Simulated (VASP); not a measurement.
AlAs in VASP 6.6.1, single-point calculation

INCAR

```
ENCUT = 520
LREAL = .FALSE.
LWAVE = .FALSE.
NBANDS = 6
LASPH = .TRUE.
ISPIN = 2
MAGMOM = 1 -1
ISIF = 2
NSW = 0
LCHARG = .FALSE.
ISMEAR = 0
PREC = Accurate
EDIFF = 1E-7
NELM = 82
SIGMA = 0.3
IBRION = -1
GGA = PE
```

KPOINTS

```
KPOINTS created by Atomic Simulation Environment
0
Gamma
8 8 8
0 0 0
```

POSCAR

```
Al As
 1.0000000000000000
    -0.1357261210000000    2.8451447486000001    2.8451447486000001
     2.8451447486000001   -0.1357261210000000    2.8451447486000001
     2.8451447486000001    2.8451447486000001   -0.1357261210000000
 Al  As
   1   1
Cartesian
 -0.0165254782028965 -0.0165254782028965 -0.0165254782028965
  1.4051663222528972  1.4051663222528972  1.4051663222528969
```

The recommended PBE PAW datasets give the neutral cell 8 valence electrons.

Command

```
mpirun -np 1 vasp_std
```

Q: Predict the outcome of this run.

A: It converged. Results: pressure -2.8 GPa; largest force 0.05 eV/Å; magnetic moment of the cell 0.00 μB.

OSZICAR

```
N       E                     dE             d eps       ncg     rms          rms(c)
DAV:   1     0.191908565700E+02    0.19191E+02   -0.29808E+03  1578   0.988E+02
DAV:   2    -0.827967695784E+01   -0.27471E+02   -0.26535E+02  1992   0.120E+02
DAV:   3    -0.937034891720E+01   -0.10907E+01   -0.10906E+01  1818   0.303E+01
DAV:   4    -0.938086314607E+01   -0.10514E-01   -0.10514E-01  2556   0.323E+00
DAV:   5    -0.938089742022E+01   -0.34274E-04   -0.34274E-04  2034   0.154E-01    0.349E+00
DAV:   6    -0.934289649403E+01    0.38001E-01   -0.97441E-01  1710   0.559E+00    0.177E+00
DAV:   7    -0.931734430133E+01    0.25552E-01   -0.20593E-01  2016   0.312E+00    0.811E-01
DAV:   8    -0.931966533193E+01   -0.23210E-02   -0.16551E-02  1650   0.149E+00    0.511E-01
DAV:   9    -0.931859097965E+01    0.10744E-02   -0.24047E-03  2100   0.574E-01    0.126E-01
DAV:  10    -0.931874959961E+01   -0.15862E-03   -0.39006E-04  1794   0.215E-01    0.663E-02
DAV:  11    -0.931883661415E+01   -0.87015E-04   -0.72224E-05  2070   0.100E-01    0.350E-02
DAV:  12    -0.931888258944E+01   -0.45975E-04   -0.54620E-05  1836   0.702E-02    0.810E-03
DAV:  13    -0.931888585256E+01   -0.32631E-05   -0.60060E-06  2310   0.283E-02    0.382E-03
DAV:  14    -0.931888661158E+01   -0.75903E-06   -0.12221E-06  1824   0.128E-02    0.128E-03
DAV:  15    -0.931888675010E+01   -0.13852E-06   -0.20290E-07  2118   0.547E-03    0.677E-04
DAV:  16    -0.931888678199E+01   -0.31886E-07   -0.23869E-08   942   0.221E-03
   1 F= -.93188868E+01 E0= -.93188501E+01  d E =-.734277E-04  mag=    -0.0000
```

On sound settings PBE gives a gap of 1.02 eV on its mesh and a pressure of -2.8 GPa for the intended cell.

Run time: the VASP run behind this (2 atoms in its input) took 46 s of wall time on one MPI rank of Intel Xeon Platinum 8488C. The host was shared with other jobs.
